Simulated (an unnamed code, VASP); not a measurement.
# Cross-check of Al96CN95 (C_N) between VASP and the unnamed code

Aim: how closely do two programs agree when they are given the same cell, functional and k mesh? The cell is taken from a series of runs on this material, whose earlier steps may have relaxed, scaled, displaced or heated it; both programs get it as it stands.

Calculated with the unnamed code; plane waves, with VASP 6.6.1 beside it; LDA.

**1. The structure**

The cell holds 192 atoms: 96 Al, 95 N and 1 C. Its edges and angles: a = 12.355 Å, b = 12.355 Å, c = 14.830 Å, α = 90.0°, β = 90.0°, γ = 120.0°. It derives from AlN (AlN (P6_3mc)). Nearest the centre at fractional (0.333, 0.167, 0.460): C192 at 0.05 Å, Al26 at 1.88 Å, Al27 at 1.90 Å, Al3 at 1.91 Å, Al33 at 1.91 Å, Al28 at 3.00 Å, N127 at 3.06 Å, N122 at 3.08 Å. The cell carries charge −1.

**2. The unnamed code: single point, LDA**

The unnamed code runs on its default PAW (the set named soft_2) files.

A single point takes one fixed geometry, so differences don't come from the geometry; what else differs is listed under the comparison.

input.yaml

```yaml
crystal:
  lattice:
    - [12.35508456, 0.0, 0.0]
    - [-6.17754228, 10.6998171, 0.0]
    - [0.0, 0.0, 14.82981436]
  atoms:
    - { symbol: Al, position: [0.16590789995, 0.08291671654, 0.16505566379] }
    - { symbol: Al, position: [0.08295915633, 0.16606580386, 0.33281702897] }
    - { symbol: "N", position: [0.08272614136, 0.16660477522, 0.12589961168] }
    - { symbol: "N", position: [0.16462652745, 0.08220964982, 0.29134103799] }
    - { symbol: Al, position: [0.16390505881, 0.0828694051, 0.49919737027] }
    - { symbol: Al, position: [0.08247609891, 0.16674431983, 0.66611087779] }
    - { symbol: "N", position: [0.07973593249, 0.1663589102, 0.45991698233] }
    - { symbol: "N", position: [0.16368045785, 0.08216486192, 0.62807318354] }
    - { symbol: Al, position: [0.16677215052, 0.08356115373, 0.83124652873] }
    - { symbol: Al, position: [0.08295243548, 0.16653133712, 0.99869655244] }
    - { symbol: "N", position: [0.08262702289, 0.16693070202, 0.79361778622] }
    - { symbol: "N", position: [0.16620337942, 0.08319180794, 0.9590892771] }
    - { symbol: Al, position: [0.16633316947, 0.33297278483, 0.16599478167] }
    - { symbol: Al, position: [0.08304635055, 0.41635444262, 0.33290987874] }
    - { symbol: "N", position: [0.08288267378, 0.41649134366, 0.12678928225] }
    - { symbol: "N", position: [0.16631610955, 0.33304829215, 0.29336735547] }
    - { symbol: Al, position: [0.16679632489, 0.33288178732, 0.49908298129] }
    - { symbol: Al, position: [0.08299936086, 0.41669310937, 0.66569843617] }
    - { symbol: "N", position: [0.08301112691, 0.41672285955, 0.46023594732] }
    - { symbol: "N", position: [0.16636233066, 0.33344951426, 0.62686869017] }
    - { symbol: Al, position: [0.16610509414, 0.33346592133, 0.83259649063] }
    - { symbol: Al, position: [0.08290309925, 0.41655309957, 0.99944573817] }
    - { symbol: "N", position: [0.08283163412, 0.41676610048, 0.79326665632] }
    - { symbol: "N", position: [0.16608460221, 0.33334985054, 0.959900906] }
    - { symbol: Al, position: [0.16622203829, 0.58315105132, 0.16618527154] }
    - { symbol: Al, position: [0.08303708983, 0.666815619, 0.33288836566] }
    - { symbol: "N", position: [0.0828469859, 0.66643399441, 0.12673554466] }
    - { symbol: "N", position: [0.16619015359, 0.58314895408, 0.29349458286] }
    - { symbol: Al, position: [0.1664117005, 0.58346492441, 0.49916262587] }
    - { symbol: Al, position: [0.08304640813, 0.66684169615, 0.66564053294] }
    - { symbol: "N", position: [0.08308275794, 0.66690760321, 0.46021525403] }
    - { symbol: "N", position: [0.1663652855, 0.58343212785, 0.62673541889] }
    - { symbol: Al, position: [0.16617688246, 0.58327841189, 0.83257851989] }
    - { symbol: Al, position: [0.08290847466, 0.66656092558, 0.99938389687] }
    - { symbol: "N", position: [0.08286214533, 0.66647179315, 0.7932092042] }
    - { symbol: "N", position: [0.16617406756, 0.58318857523, 0.96003511005] }
    - { symbol: Al, position: [0.16632203646, 0.83338843916, 0.16588840506] }
    - { symbol: Al, position: [0.08282860382, 0.91687468394, 0.33285114096] }
    - { symbol: "N", position: [0.08265416716, 0.91608529449, 0.12583596382] }
    - { symbol: "N", position: [0.16629196079, 0.83332833756, 0.2932746879] }
    - { symbol: Al, position: [0.1669533559, 0.83466359525, 0.49892624307] }
    - { symbol: Al, position: [0.08254410315, 0.91634771307, 0.66599504155] }
    - { symbol: "N", position: [0.08019943267, 0.91458339265, 0.45999990325] }
    - { symbol: "N", position: [0.16634488023, 0.83344804999, 0.62670050506] }
    - { symbol: Al, position: [0.16616573574, 0.83308097123, 0.83239716682] }
    - { symbol: Al, position: [0.08295117279, 0.91657433055, 0.99863495898] }
    - { symbol: "N", position: [0.08263125389, 0.91610562753, 0.79352293375] }
    - { symbol: "N", position: [0.16609831672, 0.83293993339, 0.95971403021] }
    - { symbol: Al, position: [0.41627485834, 0.08291433351, 0.16504832941] }
    - { symbol: Al, position: [0.33200735437, 0.16470524555, 0.33294892276] }
    - { symbol: "N", position: [0.33275043865, 0.16623602375, 0.1255809878] }
    - { symbol: "N", position: [0.41686479576, 0.08220158515, 0.2913286726] }
    - { symbol: Al, position: [0.41822781115, 0.08288742095, 0.49915471198] }
    - { symbol: Al, position: [0.33311429635, 0.16700575767, 0.66169716959] }
    - { symbol: C, position: [0.3332482466, 0.16730989373, 0.46275702491] }
    - { symbol: "N", position: [0.41771626295, 0.08218595071, 0.62803431937] }
    - { symbol: Al, position: [0.41603755424, 0.08356336523, 0.8312498667] }
    - { symbol: Al, position: [0.33287716098, 0.16650024663, 0.99835281023] }
    - { symbol: "N", position: [0.33294004575, 0.16663039726, 0.7914650412] }
    - { symbol: "N", position: [0.41624457821, 0.08319181747, 0.95909033442] }
    - { symbol: Al, position: [0.4160185953, 0.33277445301, 0.16544768086] }
    - { symbol: Al, position: [0.33315128497, 0.41590250805, 0.33332372397] }
[... 14 lines left out ...]
    - { symbol: "N", position: [0.41615139151, 0.58290020259, 0.293239469] }
    - { symbol: Al, position: [0.41650102096, 0.58417169459, 0.49960974856] }
    - { symbol: Al, position: [0.33292936793, 0.66678203076, 0.66613438181] }
    - { symbol: "N", position: [0.33303257278, 0.66670760204, 0.46004084319] }
    - { symbol: "N", position: [0.41651855569, 0.58414844326, 0.62714034989] }
    - { symbol: Al, position: [0.41627513839, 0.58344867233, 0.8327975978] }
    - { symbol: Al, position: [0.33286709553, 0.66651215525, 0.99936106937] }
    - { symbol: "N", position: [0.33283696082, 0.66663530431, 0.7935784826] }
    - { symbol: "N", position: [0.41632615058, 0.58338216802, 0.96011175238] }
    - { symbol: Al, position: [0.41613268992, 0.83315050863, 0.16588454286] }
    - { symbol: Al, position: [0.3333016828, 0.91686710723, 0.33283716137] }
    - { symbol: "N", position: [0.3326883998, 0.91608101781, 0.12583518352] }
    - { symbol: "N", position: [0.41627319038, 0.83286518376, 0.2930783565] }
    - { symbol: Al, position: [0.41655178237, 0.83278050061, 0.49943913026] }
    - { symbol: Al, position: [0.33304543263, 0.91635800631, 0.66598111126] }
    - { symbol: "N", position: [0.33363052559, 0.91459516427, 0.45998915954] }
    - { symbol: "N", position: [0.41650336695, 0.8330247219, 0.62697840331] }
    - { symbol: Al, position: [0.4162683788, 0.83327093477, 0.83261080449] }
    - { symbol: Al, position: [0.33287791646, 0.91657278593, 0.99863627934] }
    - { symbol: "N", position: [0.33272629197, 0.91611479496, 0.79351149633] }
    - { symbol: "N", position: [0.41631889787, 0.83309642805, 0.95993494402] }
    - { symbol: Al, position: [0.6661307621, 0.08319571638, 0.16585914402] }
    - { symbol: Al, position: [0.58238394238, 0.1660733632, 0.33280345308] }
    - { symbol: "N", position: [0.58314583465, 0.16661004753, 0.12589626803] }
    - { symbol: "N", position: [0.66634492525, 0.08305562864, 0.29302524721] }
    - { symbol: Al, position: [0.66705910736, 0.0831173587, 0.49943809823] }
    - { symbol: Al, position: [0.58350985442, 0.16675443921, 0.66609846393] }
    - { symbol: "N", position: [0.58588311139, 0.16637381958, 0.45990643362] }
    - { symbol: "N", position: [0.66673244199, 0.08319552595, 0.62699958274] }
    - { symbol: Al, position: [0.66634287939, 0.08330564921, 0.83261471079] }
    - { symbol: Al, position: [0.58283735468, 0.16653501557, 0.99869492676] }
    - { symbol: "N", position: [0.58354533907, 0.16693014795, 0.79360627064] }
    - { symbol: "N", position: [0.66633273448, 0.08312379699, 0.95993322224] }
    - { symbol: Al, position: [0.66590301767, 0.33297829217, 0.16599098008] }
    - { symbol: Al, position: [0.58202109643, 0.41591187364, 0.33332433645] }
    - { symbol: "N", position: [0.5828568167, 0.41637505896, 0.12609409653] }
    - { symbol: "N", position: [0.66600090737, 0.33305673954, 0.29336323] }
    - { symbol: Al, position: [0.66535407199, 0.33289665869, 0.49907997786] }
    - { symbol: Al, position: [0.5837208591, 0.41750671034, 0.66650262117] }
    - { symbol: "N", position: [0.58518099024, 0.4194419403, 0.46040613252] }
    - { symbol: "N", position: [0.66634309142, 0.33345817942, 0.62686489633] }
    - { symbol: Al, position: [0.66661185443, 0.33346766072, 0.83259236851] }
    - { symbol: Al, position: [0.58272038371, 0.41638750337, 0.99877065535] }
    - { symbol: "N", position: [0.58375751517, 0.4171168306, 0.79391418961] }
    - { symbol: "N", position: [0.66652126192, 0.33335087328, 0.95989665314] }
    - { symbol: Al, position: [0.66597341073, 0.58280915749, 0.16602479958] }
    - { symbol: Al, position: [0.58275638816, 0.66625265257, 0.33271942736] }
    - { symbol: "N", position: [0.58284450244, 0.66643260687, 0.12665550224] }
    - { symbol: "N", position: [0.66601299198, 0.58290641426, 0.29323797651] }
    - { symbol: Al, position: [0.66693199024, 0.58417762664, 0.49960949157] }
    - { symbol: Al, position: [0.58302312704, 0.66679824643, 0.66616755118] }
    - { symbol: "N", position: [0.58316877059, 0.66708411175, 0.46020265719] }
    - { symbol: "N", position: [0.66687690288, 0.58414914518, 0.62714114259] }
    - { symbol: Al, position: [0.666423708, 0.58344969634, 0.8327979554] }
    - { symbol: Al, position: [0.58290434934, 0.66655446726, 0.99939139222] }
    - { symbol: "N", position: [0.58297805986, 0.66670687592, 0.79363233856] }
    - { symbol: "N", position: [0.66631040467, 0.58338320588, 0.96011182067] }
    - { symbol: Al, position: [0.66617571395, 0.83309376974, 0.1660342678] }
    - { symbol: Al, position: [0.58285558372, 0.91651416721, 0.33259993058] }
    - { symbol: "N", position: [0.58288102783, 0.91643535265, 0.12652520073] }
    - { symbol: "N", position: [0.6661392728, 0.83301948574, 0.29330323708] }
    - { symbol: Al, position: [0.6662636416, 0.83327949137, 0.49941937443] }
    - { symbol: Al, position: [0.58300459785, 0.91668935242, 0.66605730384] }
    - { symbol: "N", position: [0.58321957658, 0.9164104302, 0.46009352912] }
    - { symbol: "N", position: [0.66631473404, 0.83338788471, 0.62693382942] }
    - { symbol: Al, position: [0.6662779196, 0.83330812349, 0.83270422925] }
    - { symbol: Al, position: [0.58290082287, 0.91653096166, 0.99926145696] }
    - { symbol: "N", position: [0.58298320092, 0.91661115623, 0.79351846675] }
    - { symbol: "N", position: [0.66622385301, 0.83319556164, 0.96005633182] }
    - { symbol: Al, position: [0.91632729202, 0.08319488673, 0.16586220245] }
    - { symbol: Al, position: [0.83280868625, 0.16634921548, 0.33267434811] }
    - { symbol: "N", position: [0.8329205346, 0.1665785471, 0.12656036173] }
    - { symbol: "N", position: [0.91598115066, 0.08305610069, 0.29302875792] }
    - { symbol: Al, position: [0.91530769622, 0.08311234916, 0.49944227694] }
    - { symbol: Al, position: [0.83299561806, 0.16674972446, 0.66609525383] }
    - { symbol: "N", position: [0.83293902164, 0.16662409913, 0.45999086544] }
    - { symbol: "N", position: [0.91569625219, 0.08319186202, 0.6270037436] }
    - { symbol: Al, position: [0.91620777132, 0.08330433602, 0.83261941658] }
    - { symbol: Al, position: [0.83292070328, 0.16658731735, 0.99928340442] }
    - { symbol: "N", position: [0.8330058294, 0.16676577195, 0.79353647374] }
    - { symbol: "N", position: [0.91604273731, 0.08312212754, 0.95993752037] }
    - { symbol: Al, position: [0.9161978841, 0.33313549674, 0.16616949387] }
    - { symbol: Al, position: [0.83257496141, 0.41635958259, 0.33290850957] }
    - { symbol: "N", position: [0.83287132375, 0.41649356694, 0.12678779051] }
    - { symbol: "N", position: [0.91623281459, 0.33320371974, 0.29348312534] }
    - { symbol: Al, position: [0.91624495423, 0.33323019758, 0.49913748289] }
    - { symbol: Al, position: [0.83294860185, 0.41669641654, 0.66569794988] }
    - { symbol: "N", position: [0.83297756422, 0.41672796982, 0.46023518021] }
    - { symbol: "N", position: [0.91628270746, 0.33331462795, 0.62672045705] }
    - { symbol: Al, position: [0.91633353406, 0.33341551189, 0.83258061391] }
    - { symbol: Al, position: [0.8329063816, 0.41655413643, 0.99944434641] }
    - { symbol: "N", position: [0.83318643259, 0.41676680045, 0.7932656897] }
    - { symbol: "N", position: [0.91628184846, 0.33330847362, 0.96003108947] }
    - { symbol: Al, position: [0.91618866175, 0.58315320757, 0.16618454616] }
    - { symbol: Al, position: [0.83262705653, 0.66641313686, 0.3327138369] }
    - { symbol: "N", position: [0.83278323216, 0.66633328527, 0.12665627209] }
    - { symbol: "N", position: [0.91621922891, 0.5831521171, 0.2934939994] }
    - { symbol: Al, position: [0.9163095999, 0.58347055184, 0.49916267152] }
    - { symbol: Al, position: [0.83309853113, 0.66677858572, 0.66613706141] }
    - { symbol: "N", position: [0.83293082019, 0.66670879075, 0.4600412327] }
    - { symbol: "N", position: [0.91631792976, 0.58343477257, 0.62673578805] }
    - { symbol: Al, position: [0.91635384481, 0.58327955498, 0.83257907273] }
    - { symbol: Al, position: [0.83289955361, 0.66651211092, 0.99936239176] }
    - { symbol: "N", position: [0.83304799784, 0.66663346165, 0.79358064964] }
    - { symbol: "N", position: [0.9162698876, 0.58318965868, 0.96003518984] }
    - { symbol: Al, position: [0.91627885345, 0.83315424185, 0.16588696855] }
    - { symbol: Al, position: [0.83291801073, 0.91651351116, 0.332602637] }
    - { symbol: "N", position: [0.83281094344, 0.9164346129, 0.12652753531] }
    - { symbol: "N", position: [0.9158577819, 0.83287288466, 0.29308039692] }
    - { symbol: Al, position: [0.91547484212, 0.83277666446, 0.49944358498] }
    - { symbol: Al, position: [0.83292714216, 0.91668600479, 0.66606033018] }
    - { symbol: "N", position: [0.83243449892, 0.91640517566, 0.46009621245] }
    - { symbol: "N", position: [0.91575732841, 0.83301740186, 0.62698343459] }
    - { symbol: Al, position: [0.91624850618, 0.83326842997, 0.83261635488] }
    - { symbol: Al, position: [0.83288199544, 0.91652986546, 0.99926427374] }
    - { symbol: "N", position: [0.8328753825, 0.91660935483, 0.79352179566] }
    - { symbol: "N", position: [0.91602951003, 0.83309614604, 0.95994003229] }
  host:
    repeats: [4, 4, 3]
    atoms:
      - { symbol: Al, position: [0.66666667, 0.33333333, 0.49700755] }
      - { symbol: Al, position: [0.33333333, 0.66666667, 0.99700755] }
      - { symbol: "N", position: [0.33333333, 0.66666667, 0.37899245] }
      - { symbol: "N", position: [0.66666667, 0.33333333, 0.87899245] }
total_charge: -1
basis:
  ecutwfc: 420
  xc_grid: 2
hamiltonian:
  xc: lda
kpoints:
  mp_grid: { grid: [1, 1, 1] }
scf:
  occupations: { method: fermi_dirac, width: 0.01 }
  max_iter: 60
output:
  forces: true
  charged_corrections:
    epsilon: [4.5, 4.5, 4.73]
    static_epsilon: [8.21, 8.21, 9.77]
    defect_position: [0.333333, 0.166667, 0.459664]
checkpoint:
  read: "../qm1.relax_smeared.run"
  write: "../cc0.qm1.l0.33.run"
  compress: false
  write_wavefunctions: false
  write_every: 100000
```

Launch:

```
$ dft run input.yaml --threads 4 --pin off --max-ram 14131MiB --backend cpu --events-out ev --progress --plain --runs-dir out
```

Numbers of over 12 decimals in the logs are rounded to 6 here.

Log:

```text
Warning: checkpoint.read: the run can stay near the saved state's solution: 192 site(s) moved relative to the saved geometry (max |Δs| = 1.870e-3 fractional); the SCF starts from the saved state under `checkpoint.density_extrapolation: transplant`, in force with no word given; its orbitals are not used off its sites. A run without `checkpoint.read` takes nothing of the state. A lower free energy from it at the same positions (and U, V and field ramp, if any) shows a solution that this start missed, and an equal or higher one rules none out (checkpoint.read, Limitations, in the input reference)
Engine: dft, aarch64-unknown-linux-gnu
Pseudopotentials: kind: paw
Pseudopotential: Al, paw, valence charge 3, recommended cutoff 420 eV (normal), Al.paw
Pseudopotential: N, paw, valence charge 5, recommended cutoff 420 eV (normal), N.paw
Pseudopotential: C, paw, valence charge 4, recommended cutoff 420 eV (normal), C.paw
Functional definition: SPW92
  exchange = slater_x
  correlation = pw_c
Crystal: 192 atoms, lattice volume = 1960.459 Å³
Basis set: ecut = 420 eV, 38359 PW (Γ), exchange–correlation on 180×180×200 points (8 copies of the dense FFT grid, shifted against one another)
Bands: 576, of which v1, the nominal top of the filled ones, is band 384 counted from 1 (383 counted from 0)
Symmetry: 1 space group operations
Space group: P1 (ITA 1), of the structure as read, at distance tolerance 1.3e-4 Å
k-points: 1
Non-local potential: Al, projectors of the file, l = 0: 2, l = 1: 2, l = 2: 1
Non-local potential: N, projectors of the file, l = 0: 2, l = 1: 2, l = 2: 1
Non-local potential: C, projectors of the file, l = 0: 2, l = 1: 2, l = 2: 1
[...]
SCF iter   7: F=-85280.622140 eV  HF=-85280.622140 eV  |F-HF|=2.69e-8  |Δ(HF+E_count)|=   8.60e-8  Δρ=6.99e-7  dr2=3.17e-8  ethr=1.30e-11  ⟨swp⟩=10.0  Hψ=1585  notcnv=0
SCF 1 converged in 7 iterations: F = -85280.622140 eV  dr2 = 3.17e-8
[...]
SCF converged after 7 iterations
Free energy (F): -85280.622140 eV
Harris-Foulkes:  -85280.622140 eV  (|F-HF|=2.69e-8)
[...]
atom 117  Al    -0.01358242    -0.02393812    -0.01672924
  atom 118  Al    -0.00106159    -0.00996660     0.03397637
  atom 119  N      0.02281658     0.02441813     0.04197278
  atom 120  N      0.01484234     0.00918157    -0.00555945
  atom 121  Al    -0.00996480    -0.03978733     0.03791835
  atom 122  Al    -0.00035956    -0.03793169     0.01458099
  atom 123  N      0.00011123     0.01822937    -0.02531510
  atom 124  N      0.02413758     0.05580052    -0.03218711
[...]
atom 189  Al     0.02666544     0.01575618    -0.02221676
  atom 190  Al     0.00535810     0.00290925     0.00601922
  atom 191  N     -0.01364139    -0.00759267     0.02265963
  atom 192  N     -0.01293251    -0.00725986     0.00179949
  max |Σ_I F_I| component: 2.83e-5 eV/Å
--- Charged-cell corrections in eV (Makov–Payne, q = -1.000 e, ε = [4.500, 4.500, 4.730] of the electrons, [8.210, 8.210, 9.770] with the ions) ---
  F (periodic)     = -85280.622140  (uncorrected; the corrections below are reported, never added to it)
  E_corr1          = +0.353074  (monopole, q²α_M/2ε̄L, of the cell on which ε is isotropic)
  F Makov-Payne    = n/a  (the rows are of the electrons' constant alone; dft place-levels tells what screens the charge)
  no potential alignment in this run, which stands beside a crystal: run the host's input off dft write-host-input, and read the two finished runs by dft place-levels (neither reads a slab, a wire or a sheet, whose cell leaves a vacuum)
--- Band table (eV) ---
  k-point 0: bands = [... 380 lower, 7.0596, 8.1218, 8.1227, 8.2378, 11.5305, 11.9851, 11.9966, 11.9980, ... 57 higher]
```

Elapsed: 36 s, on 4 threads of Arm Neoverse V2, shared host; peak memory 2.8 GiB.

In the SCF lines HF is the Harris–Foulkes energy and dr2 the Hartree energy of the density residual, in eV; the loop may stop once dr2 is under the threshold and the program's other checks hold. Hψ counts applications of the Hamiltonian.

[end of part 1 of 2]

[Lines on the potential files, build, host, timing and source positions are cut from VASP's logs without a mark.]

[Logs are printed without paths, hosts, clocks, repeated set-up lines and the standing remarks that a program may print on its own settings, such as how far it seeks lower states.]

[Hosts, paths, dates, database ids (printed as entryN), source tags and the programs' standing remarks are cut or masked in the printed files.]

[VASP runs that did not converge can be left out without a line of their own.]
